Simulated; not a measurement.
Ag₂WS₄: competing structures

The calculation used DFT PBE, scalar-relativistic, plane waves, PAW. Settings: cutoff 420 eV, Γ-centred meshes spaced at most about 0.3 Å⁻¹ (2π included), Gaussian smearing. No spin polarisation.

The zero of energy is the elements' standard structures at the same level; no fitted shifts are applied.

All energies are static (0 K, no zero-point motion). Only the structures computed here compete, so a lower one can exist. Spin–orbit coupling, which can matter for W, is left out. Kohn–Sham gaps at this level usually fall short of measured ones. The reference form of S is held partly by dispersion forces, which this level lacks.

Invented guesses were relaxed alike, and ends that match in structure were merged. ΔE counts from the first row. Coordination counts S atoms around Ag and W (those within 1.25 times the shortest such distance or 1.15 times the sum of covalent radii, 1.27 where that leaves under three). The ends were matched against large subsets of the Crystallography Open Database and the Materials Project, so a missing match doesn't prove that a structure is unreported.

| # | reached from | type and space group | atoms | Å³/atom | coordination | ΔE (meV/atom) | gap on mesh (eV) | in databases |
| --- | --- | --- | --- | --- | --- | --- | --- | --- |
| 1 | CdAg2I4 type (I-42m) | I-42m (No. 121) | 7 | 26.6 | Ag 4, W 4 | 0 | 0.36 | no match |
| 2 | Ag2HgI4 type (P-42m) | P-42m (No. 111) | 7 | 26.0 | Ag 4, W 4 | 25 | 0.22 | no match |
| 3 | random cell | P-62m (No. 189) | 7 | 29.5 | Ag 3, W 5 | 208 | 0.74 | no match |

The lowest: Space group I-42m (No. 121), tetragonal, a = 5.934 Å, c = 10.593 Å. Ag has 4 S at 2.55 Å; around W lie 4 S at 2.22 Å; S is surrounded by 1 W at 2.22 Å and 2 Ag at 2.55 Å. Its energy over the elements is −0.306 eV/atom. A negative formation energy is needed for stability but isn't enough: competing phases decide. An observed structure of this formula, if there is one, may be missing.

```cif
data_structure
_symmetry_space_group_name_H-M 'I-42m'
_symmetry_Int_Tables_number 121
_cell_length_a 5.9342
_cell_length_b 5.9342
_cell_length_c 10.5929
_cell_angle_alpha 90.000
_cell_angle_beta 90.000
_cell_angle_gamma 90.000
_cell_volume 373.03
loop_
_atom_site_label
_atom_site_type_symbol
_atom_site_symmetry_multiplicity
_atom_site_Wyckoff_symbol
_atom_site_fract_x
_atom_site_fract_y
_atom_site_fract_z
_atom_site_occupancy
Ag1 Ag 4 d 0.50000 0.00000 0.25000 1
W1 W 2 a 0.00000 0.00000 0.00000 1
S1 S 8 i 0.77919 0.22081 0.11537 1
```

The second: Space group P-42m (No. 111), tetragonal, a = 5.765 Å, c = 5.480 Å. Ag is surrounded by 4 S at 2.56 Å; W is surrounded by 4 S at 2.22 Å; S has 1 W at 2.22 Å and 2 Ag at 2.56 Å. Counting S atoms around Ag and W, the first and the second both have Ag 4, W 4. Cells relaxed within their symmetry can be saddle points.

```yaml
crystal:
  lattice:
    - [5.76533, 0.00000, 0.00000]
    - [0.00000, 5.76533, 0.00000]
    - [0.00000, 0.00000, 5.47974]
  atoms:
    - { symbol: Ag, position: [0.00000, 0.50000, 0.50000] }
    - { symbol: Ag, position: [0.50000, 0.00000, 0.50000] }
    - { symbol: W, position: [0.00000, 0.00000, 0.00000] }
    - { symbol: S, position: [0.77078, 0.77078, 0.21892] }
    - { symbol: S, position: [0.22922, 0.77078, 0.78108] }
    - { symbol: S, position: [0.22922, 0.22922, 0.21892] }
    - { symbol: S, position: [0.77078, 0.22922, 0.78108] }
```

Some types were kept out of the candidates beforehand, so the set may lack a known form.
